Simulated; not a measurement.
Is this Al₇Tl stable against decomposition?

Method: DFT PBE, scalar-relativistic, plane waves, PAW. Settings: cutoff 420 eV, Γ-centred meshes spaced at most about 0.3 Å⁻¹, and about 0.25 Å⁻¹ or finer for metals (2π included), Gaussian smearing. No spin polarisation.

Energies over the elements count from the elements' standard structures at the same level, with no fitted energy shifts.

All energies are static (0 K, no zero-point motion). These runs have no spin–orbit coupling, which can matter for Tl.

The only competitors are the elements: no database compound of this system was among the rivals.

The candidate was reached from: CePd7 type (Fm-3m).

```xyz
8
Lattice="0.0000 4.1898 4.1898 4.1898 0.0000 4.1898 4.1898 4.1898 0.0000" Properties=species:S:1:pos:R:3 pbc="T T T"
Al    0.0000    2.0949    2.0949
Al    4.1898    2.0949    2.0949
Al    2.0949    0.0000    2.0949
Al    2.0949    4.1898    2.0949
Al    2.0949    2.0949    0.0000
Al    2.0949    2.0949    4.1898
Al    4.1898    4.1898    4.1898
Tl    0.0000    0.0000    0.0000
```

Q: Is it stable, and against what?

A: Not stable. Its formation energy is 0.181 eV/atom. The lowest competing mixture at this composition is this:

```tsv
phase	space group	source	share of atoms	ΔE_f (eV/atom)
Al	-	element	0.8750	0.000
Tl	-	element	0.1250	-0.0014
```

The lowest database cell of Tl (-0.0014) lies slightly below the reference, hence the non-zero entry.

The mixture lies at 0.000 eV/atom, and the candidate lies 181 meV/atom above it. The candidate matches no cell in the subsets of the Crystallography Open Database and the Materials Project at hand. It is metastable at best. Whether it is a true minimum wasn't tested by phonons.
